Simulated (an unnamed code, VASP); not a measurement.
**One calculation of Mn, two programs**

```
CELL_PARAMETERS angstrom
-1.37353 1.37353 1.37353
1.37353 -1.37353 1.37353
1.37353 1.37353 -1.37353
ATOMIC_POSITIONS crystal
Mn 0.00000 0.00000 0.00000
```

Alike in both runs: task relaxation of cell and atoms; functional PBEsol; k mesh 28 × 28 × 28; occupations gaussian, width 0.1 eV; no spin polarisation.

|  | VASP | unnamed code |
| --- | --- | --- |
| version | VASP 6.6.1 | unnamed code |
| potentials or method | VASP PAW PBE potentials, release 64 (Mn_pv) | scalar-relativistic, plane waves, PAW |
| plane-wave cutoff (eV) | 600 | 420 |
| valence electrons in the cell | 13 | 15 |

VASP gave:

```
gap on the k mesh at the Fermi level, each at its own relaxed structure (eV) : none
relaxed volume (Å³/atom)                                                     : 10.37
relaxed cell length with the largest relative difference (Å)                 : 2.379
```

Q: What did the unnamed code give for the same quantities?

A: gap on the k mesh at the Fermi level, each at its own relaxed structure (eV): none; relaxed volume (Å³/atom): 10.39; relaxed cell length with the largest relative difference (Å): 2.381.

A gap of «none» marks a metal or a gap that the smearing closes. The two sets of potentials don't hold the same shells in valence.

Caveats: the relaxation stopped at its first step, so nothing moved; the PAW data sets were made with another functional, which shifts forces and pressure a little (VASP); the run has no spin polarisation. Spin polarisation is off, so any magnetic state and its effect on volume and gap are missing.
